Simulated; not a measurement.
The calculation used DFT PBE, scalar-relativistic, plane waves, PAW. Settings: cutoff 420 eV, Γ-centred meshes spaced at most about 0.3 Å⁻¹, and about 0.25 Å⁻¹ or finer for metals (2π included), Gaussian smearing. No spin polarisation.

These are static total energies at zero pressure.

Problem. Order these relaxed structures of Ge₃Te₂O by energy, lowest first, with the energy over the lowest of them.
A.

```
CELL_PARAMETERS angstrom
3.98137 0.00000 0.00000
-1.99069 3.44797 0.00000
0.00000 0.00000 9.49562
ATOMIC_POSITIONS crystal
Ge 0.33333 0.66667 0.38939
Ge 0.66667 0.33333 0.61061
Ge 0.00000 0.00000 0.00000
Te 0.33333 0.66667 0.80629
Te 0.66667 0.33333 0.19371
O 0.00000 0.00000 0.50000
```

B.

```
CELL_PARAMETERS angstrom
4.14212 0.00000 0.00000
0.00000 4.14212 0.00000
0.00000 0.00000 18.58805
ATOMIC_POSITIONS crystal
Ge 0.00000 0.50000 0.60020
Ge 0.00000 0.50000 0.26991
Ge 0.00000 0.50000 0.95699
Ge 0.50000 0.00000 0.04301
Ge 0.50000 0.00000 0.39980
Ge 0.50000 0.00000 0.73009
Te 0.00000 0.50000 0.41835
Te 0.00000 0.50000 0.75092
Te 0.50000 0.00000 0.58165
Te 0.50000 0.00000 0.24908
O 0.50000 0.50000 0.00000
O 0.00000 0.00000 0.00000
```

C.

```
CELL_PARAMETERS angstrom
3.29661 0.00000 0.00000
0.00000 3.29661 0.00000
0.00000 0.00000 11.90450
ATOMIC_POSITIONS crystal
Ge 0.50000 0.00000 0.42833
Ge 0.00000 0.50000 0.57167
Ge 0.00000 0.00000 0.00000
Te 0.50000 0.00000 0.73555
Te 0.00000 0.50000 0.26445
O 0.50000 0.50000 0.00000
```

D.

```
CELL_PARAMETERS angstrom
3.16361 1.82651 3.69689
-3.16361 1.82651 3.69689
0.00000 -3.65303 3.69689
ATOMIC_POSITIONS crystal
Ge 0.50000 0.00000 0.00000
Ge 0.00000 0.50000 0.00000
Ge 0.00000 0.00000 0.50000
Te 0.63323 0.63323 0.63323
Te 0.36677 0.36677 0.36677
O 0.00000 0.00000 0.00000
```

Solution. B (0 meV/atom), A (171 meV/atom), C (350 meV/atom), D (482 meV/atom). Forms: B P4/nmm; A P-3m1; C P-4m2; D R-3m. Counting Ge or Te atoms around O (for each partner element, those within 1.25 times its shortest distance or 1.15 times the sum of covalent radii, where it is the nearest in units of that sum or under 1.3; the shortest distance is added where it exceeds 1.18 times the sum of covalent radii): B has O 4 from 2.2 Å; A has O 6 from 2.5 Å; C has O 4 from 2.3 Å; D has O 6 from 2.6 Å. D holds Te–Te pairs (shortest 2.96 Å) (bonds between like non-metal atoms; other contacts aren't counted). All come from invented guesses.

No dispersion correction is applied, so the spacing and binding between layers, chains or molecules are poorly described (P4/nmm, P-4m2), and this can change margins and order among such cells. Spin–orbit coupling, which can matter for Te, is left out. Cells relaxed within their symmetry can be saddle points. Some structure types and database cells were kept out of the candidates from the start, so a known form may be missing.
